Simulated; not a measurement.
Structure: KF (wurtzite) (it has left that coordination), at its r2SCAN minimum. Around K lie 5 F at 2.59–2.64 Å; around F lie 5 K at 2.59–2.64 Å. The cell started from the wurtzite prototype, but the relaxation took it to the higher symmetry P6_3/mmc (No. 194), so the name no longer describes it.

Space group P6_3/mmc (No. 194). a = 4.485 Å, b = 4.485 Å, c = 5.271 Å, α = 90.00°, β = 90.00°, γ = 120.00°
```csv
atom,site,symmetry,x,y,z
K,2d,-6m2,0.3333,0.6667,0.7500
F,2c,-6m2,0.3333,0.6667,0.2500
```

4 runs of a PAW code on this cell differ in the functional (and in the settings that go with it). Levels are in eV from each run's valence top; v1 is the last filled band, c1 the first empty one.

Run A, mean stress +0.6 GPa (compression positive):

| point | v2 | v1 | c1 | c2 |
| --- | --- | --- | --- | --- |
| Γ | -0.14 | 0.00 | 7.27 | 12.05 |
| M | -0.11 | -0.08 | 9.21 | 10.95 |
| K | -0.10 | -0.06 | 9.12 | 10.41 |
| A | -0.33 | -0.33 | 8.92 | 8.92 |

Run B, mean stress +0.6 GPa (compression positive):

| point | v2 | v1 | c1 | c2 |
| --- | --- | --- | --- | --- |
| Γ | -0.14 | 0.00 | 8.05 | 12.84 |
| M | -0.11 | -0.08 | 9.99 | 11.74 |
| K | -0.11 | -0.06 | 9.90 | 11.20 |
| A | -0.33 | -0.33 | 9.69 | 9.69 |

Run C, mean stress +1.8 GPa (compression positive):

| point | v2 | v1 | c1 | c2 |
| --- | --- | --- | --- | --- |
| Γ | -0.06 | 0.00 | 15.88 | 21.32 |
| M | -0.07 | -0.05 | 17.64 | 19.99 |
| K | -0.06 | -0.03 | 17.58 | 19.52 |
| A | -0.30 | -0.30 | 17.55 | 17.55 |

Run D, mean stress 0.0 GPa (compression positive):

| point | v2 | v1 | c1 | c2 |
| --- | --- | --- | --- | --- |
| Γ | -0.14 | 0.00 | 5.96 | 10.74 |
| M | -0.11 | -0.08 | 7.79 | 9.46 |
| K | -0.10 | -0.06 | 7.70 | 8.94 |
| A | -0.33 | -0.33 | 7.59 | 7.59 |

Problem. Match the runs to r2SCAN, HSE06, PBE0, Hartree-Fock.

Solution. A is HSE06, B is PBE0, C is Hartree-Fock, D is r2SCAN. In order of the gap: r2SCAN 5.96, HSE06 7.27, PBE0 8.05, Hartree-Fock 15.88 eV. The stress vanishes for r2SCAN, which relaxed the cell.

Note: simulated data, non-magnetic, for a generated structure that need not be the stable one.

The stress of a hybrid is loosely converged in these runs.

The meshes of the hybrids are coarse, so their gaps aren't converged to the digits shown.

Timing: 7 timed runs behind this (inputs of 4 atoms) needed 7 s to 3.1 min of wall time each (median 2.8 min), on 2 threads of Arm Neoverse N1. Among them: PBE band structure, 7 s; r2SCAN single point, 9.7 s; r2SCAN relaxation, 17 s; HSE06 single point, 2.8 min; PBE0 single point, 2.9 min; PBE relaxation, 3 min. Launch command: `dft run input.yaml --threads 2 --pin off --max-ram 2211MiB --backend cpu --events-out ev --progress --plain --runs-dir out`. The times give a sense of scale, and aren't a controlled comparison. The hosts were shared, so the times are rough. The program was a development build.
